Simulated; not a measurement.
Input

```yaml
crystal:
  lattice:
    - [5.3296972742, 0.0, 0.0]
    - [-2.6648486371, 4.615653234, 0.0]
    - [0.0, 0.0, 3.2377435136]
  atoms:
    - { symbol: Pb, position: [1.0, 1.0, 0.0] }
    - { symbol: Pb, position: [0.3333333333, 0.6666666667, 0.5] }
    - { symbol: Pb, position: [0.6666666667, 0.3333333333, 0.5] }
hamiltonian:
  xc: pbesol
  pseudopotentials:
    kind: paw
    paw:
      Pb: "pseudopotentials/Pb.paw"
basis:
  ecutwfc: 420
  fft_grid_basis: typed
kpoints:
  mp_grid: { grid: [8, 8, 11], shift: [0, 0, 0] }
magnetization:
  spin_polarized: false
scf:
  occupations: { method: fermi_dirac, width: 0.1 }
  lower_state_search: "off"
output:
  stress: true
```

Terminal output

```
Warning: the record states the generating functional pbe (its physics header spells it `PBE`), which answers neither for hamiltonian.xc's functional nor for the pbesol family's — results may be inconsistent (PPs are generated against a specific XC)
Engine: dft, aarch64-unknown-linux-gnu
Pseudopotentials: kind: paw
Pseudopotential: Pb, paw, valence charge 14, recommended cutoff 420 eV (normal) 
Functional definition: PBEsol
  exchange = pbesol_x
  correlation = pbesol_c
Crystal: 3 atoms, lattice volume = 79.649 Å³
Basis set: ecut = 420 eV, 1553 PW (Γ)
Bands: 25, of which v1, the nominal top of the filled ones, is band 21 counted from 1 (20 counted from 0)
Symmetry: 24 space group operations
Space group: P6/mmm (ITA 191), of the structure as read, at distance tolerance 4.3e-5 Å
k-points: 60 of 704
Non-local potential: Pb, projectors of the file, l = 0: 2, l = 1: 2, l = 2: 2, l = 3: 2
PAW form: soft (Blöchl's): semilocal exchange-correlation on the pseudo side does not see the compensation charge
PAW frozen core: Pb, regenerated for the run's functional, and the local potential with it (the file was generated under x = pbe(κ = 0.804, μ = 0.2195149727645171), c = pbe(β = 0.06672455060314922))
PAW one-centre angular grid: Pb, 590 points (default); XC on 64 Gauss nodes
Initial density: superposition of atomic densities (neutral atoms: chi_scale 0, normalization atom), corrected by the library's trained network
Initial wavefunctions: pseudopotential atomic-orbital guess
Functional: x = pbesol(κ = 0.804, μ = 0.12345679012345678), c = pbesol(β = 0.046)
SCF iter   1: F=—  HF=-35264.481190 eV  |F-HF|=—  |Δ(HF+E_count)|=         —  Δρ=2.57e-3  dr2=4.66e-3  ethr=1.77e-3  ⟨swp⟩=9.5  Hψ=17503  notcnv=0  defer=23
automatic band count: the SCF goes on with 29 bands, as 25 were too few: the levels above may hold too much charge
SCF iter   2: F=—  HF=-35264.477393 eV  |F-HF|=—  |Δ(HF+E_count)|=   3.80e-3  Δρ=1.69e-3  dr2=2.05e-3  ethr=1.11e-5  ⟨swp⟩=2.5  Hψ=3261  notcnv=0  defer=29
SCF iter   3: F=—  HF=-35264.476708 eV  |F-HF|=—  |Δ(HF+E_count)|=   6.85e-4  Δρ=7.29e-4  dr2=2.70e-4  ethr=4.88e-6  ⟨swp⟩=2.0  Hψ=2925  notcnv=0  defer=29
SCF iter   4: F=—  HF=-35264.476641 eV  |F-HF|=—  |Δ(HF+E_count)|=   6.75e-5  Δρ=1.51e-4  dr2=1.54e-5  ethr=6.42e-7  ⟨swp⟩=2.0  Hψ=2753  notcnv=0  defer=29
SCF iter   5: F=—  HF=-35264.476637 eV  |F-HF|=—  |Δ(HF+E_count)|=   3.44e-6  Δρ=2.70e-5  dr2=8.94e-7  ethr=3.66e-8  ⟨swp⟩=2.9  Hψ=2886  notcnv=0  defer=29
SCF iter   6: F=-35264.476637 eV  HF=-35264.476637 eV  |F-HF|=3.27e-8  |Δ(HF+E_count)|=   2.72e-7  Δρ=6.67e-6  dr2=6.50e-8  ethr=2.38e-10  ⟨swp⟩=3.2  Hψ=6830  notcnv=0
SCF 1 converged in 6 iterations: F = -35264.476637 eV  dr2 = 6.50e-8
SCF converged after 6 iterations
Free energy (F): -35264.476637 eV
Harris-Foulkes:  -35264.476637 eV  (|F-HF|=3.27e-8)
Internal energy: -35264.437950 eV  (E = F + TS)
E sigma→0 (E₀):  -35264.457293 eV
Entropy (-TS):   -0.038687 eV (-12.896 meV/atom)
Fermi energy:    12.858923 eV
--- Per-component energies (eV) ---
  E_band       = -34.245868
  E_kinetic    = 875.042234
  E_local      = -2794.847162  (includes V_loc(G=0)·N_el)
  E_nonlocal   = 1055.267130
  E_hartree    = 1120.695963
  E_xc         = -660.407013
  E_vxc        = -402.763453  (∫ρ·V_xc dr)
  E_paw        = -30768.223848  (= ΣΔE_a)
  E_vpaw       = -1008.330472  (= ΣTr[D̂ρ^β])
  E_aug_tail   = 0.000141  (compensation charges beyond the density's cutoff)
  E_ewald      = -4092.151745
  E_core_change = 0.186350  (= ΣΔE_core)
  E_smearing   = -0.038687  (= −TS)
  E_closure    = -0.000000  (closes the sum)
  Σ components = -35264.476637   (vs F -35264.476637, Δ=0.00e0)
--- Stress (GPa, compression-positive) ---
        9.089146      -0.000000       0.000000
        0.000000       9.089146       0.000000
        0.000000       0.000000       6.848582
  P = ⅓ Tr σ = 8.3423 GPa (83.423 kbar)
```

Run time: the PBEsol equation of state behind this (3 atoms in its input) took 5 s of wall time on 2 threads of Arm Neoverse V1. The host was shared, and the program was a development build.
